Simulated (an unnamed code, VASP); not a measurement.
## Two plane-wave programs on Cr

```
CELL_PARAMETERS angstrom
2.31507 0.00000 0.00000
0.00000 2.31507 0.00000
0.00000 0.00000 2.31507
ATOMIC_POSITIONS crystal
Cr 0.00000 0.00000 0.00000
```

Alike in both runs: functional PBEsol; k mesh 8 × 8 × 8; occupations gaussian, width 0.1 eV; no spin polarisation.

The unnamed code relaxed the structure, and its values are those at the end. VASP's run is a single point on that final structure, the one shown.

```csv
,VASP,unnamed code
version,VASP 6.6.1,unnamed code
potentials or method,"VASP PAW PBE potentials, release 64 (Cr_pv)","scalar-relativistic, plane waves, PAW"
plane-wave cutoff (eV),520,420
valence electrons in the cell,12,14
```

```csv
,VASP,unnamed code,unnamed code less VASP
gap on the k mesh at the Fermi level (eV),none,none,-
pressure (GPa),0.0,0.0,+0.01
```

A gap of «none» marks a metal or a gap that the smearing closes. The functional is the same, so the differences come from potentials, cutoffs and numerics. The two sets of potentials don't hold the same shells in valence.

Caveats: the PAW data sets were made with another functional, which shifts forces and pressure a little (VASP); the run has no spin polarisation. Spin polarisation is off, so any magnetic state and its effect on volume and gap are missing.
